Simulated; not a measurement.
Level of theory: DFT PBE, scalar-relativistic, plane waves, PAW. Settings: cutoff 420 eV, Γ-centred meshes spaced at most about 0.3 Å⁻¹, and about 0.25 Å⁻¹ or finer for metals (2π included), Gaussian smearing. No spin polarisation.

These are static total energies at zero pressure.

Two forms of ZrAl2N3 were relaxed alike.

A. Space group P3m1 (No. 156), trigonal, a = 3.250 Å, c = 8.077 Å. Zr is surrounded by 4 N at 2.10–2.19 Å; Al on its first site is surrounded by 4 N at 1.93–1.95 Å; Al on its second site has 4 N at 1.93–1.96 Å; around N on its first site lie 3 Al at 1.95 Å and 1 Zr at 2.19 Å; N on its second site is surrounded by 1 Al at 1.93 Å and 3 Zr at 2.10 Å; 1 more site not described.

B. Space group I4/mmm (No. 139), tetragonal, a = 3.072 Å, c = 12.846 Å. Around Zr lie 6 N at 2.17–2.26 Å, 4 Zr at 3.07 Å and 8 Al at 3.10 Å; around Al lie 1 N at 1.95 Å, 5 N at 2.17–2.21 Å, 8 Al at 2.96–3.07 Å and 4 Zr at 3.10 Å; N on a site of symmetry 4mm has 1 Al at 1.95 Å, 4 Al at 2.17 Å and 1 Zr at 2.26 Å; N on a site of symmetry 4/mmm is surrounded by 4 Zr at 2.17 Å and 2 Al at 2.21 Å.

**Question.** Which form is favoured at zero pressure, and by what margin per atom?

**Answer.** A is lower, by 82 meV/atom. A has Zr and Al ordered on zinc blende sites, space group P3m1 (No. 156), 12.3 Å³/atom and no gap on its mesh; B has Zr and Al ordered on rock salt sites, space group I4/mmm (No. 139), 10.1 Å³/atom and no gap. Counting N atoms around Al and Zr (those within 1.25 times the shortest such distance or 1.15 times the sum of covalent radii; a plus sign parts nearer from farther groups), A has Zr 4, Al 4 and B has Zr 6, Al 1+5. The lower one is the more open, so pressure narrows the difference. Both come from invented guesses. The lowest form computed isn't among them: it has Zr and Al ordered on rock salt sites, space group P-3m1 (No. 164), 9.8 Å³/atom and lies 39 meV/atom below the best shown.

A magnetic state wasn't ruled out in cells without spin, among them P3m1, I4/mmm. Cells relaxed within their symmetry can be saddle points. Some types were kept out of the candidates beforehand, so the set may lack a known form.
